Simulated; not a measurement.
# Relaxing strontium (hcp)

All numbers below come from an electronic-structure code, DFT, PBEsol, plane waves (420 eV) with PAW, scalar-relativistic. (PAW data from PBE, frozen cores regenerated.)

k-point mesh 9×9×5, Fermi-Dirac smearing 0.1 eV, no spin polarisation. Cell and atoms relax.

Starting structure:

```xyz
2
Lattice="4.3025 0.0000 0.0000 -2.1513 3.7261 0.0000 0.0000 0.0000 7.0260" Properties=species:S:1:pos:R:3 pbc="T T T"
Sr    0.0000    2.4841    1.7565
Sr    2.1513    1.2420    5.2695
```

Task: The pressure at the start is -0.8 GPa. By how much does the volume change?

Result: From 56.32 to 52.42 Å³ per atom, -6.9 %. The final cell has a = 4.196 Å, c = 6.876 Å (c/a = 1.639).

Task: How much energy does the relaxation gain?

Result: 10.0 meV per atom.

Time and hardware: the PBEsol relaxation behind this (2 atoms in its input) took 5.8 s of wall time on 2 threads of Arm Neoverse V2. The host was shared, and the program was a development build.
